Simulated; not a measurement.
**Equation of state of carbon, diamond**

All numbers below come from DFT, PBEsol, plane waves (420 eV) with PAW, scalar-relativistic. The PAW files were generated under PBE, with cores re-solved for the functional.

The cell is scaled uniformly from the relaxed one, with fractional coordinates and shape fixed. Energies are extrapolated to zero smearing, pressures are those at the given smearing. Magnetic state: spin not included.

```
V (Å³/atom)  E − E₀ (meV/atom)  P (GPa)
      4.937              138.0    72.50
      5.162               57.3    43.64
      5.386               13.4    19.77
      5.611                0.0    -0.02
      5.835               11.8   -16.43
      6.059               44.8   -30.04
      6.284               94.9   -41.31
```

Problem. Fit a third-order Birch-Murnaghan equation.

Solution. V₀ = 5.61 Å³/atom, B₀ = 450 GPa, B₀′ = 3.7.

Run times: 7 timed runs behind this (PBEsol equation of state; inputs of 2 atoms) took 0.42 to 1.5 s of wall time each (median 0.44 s), on 2 threads (processor not recorded). The program was a development build.
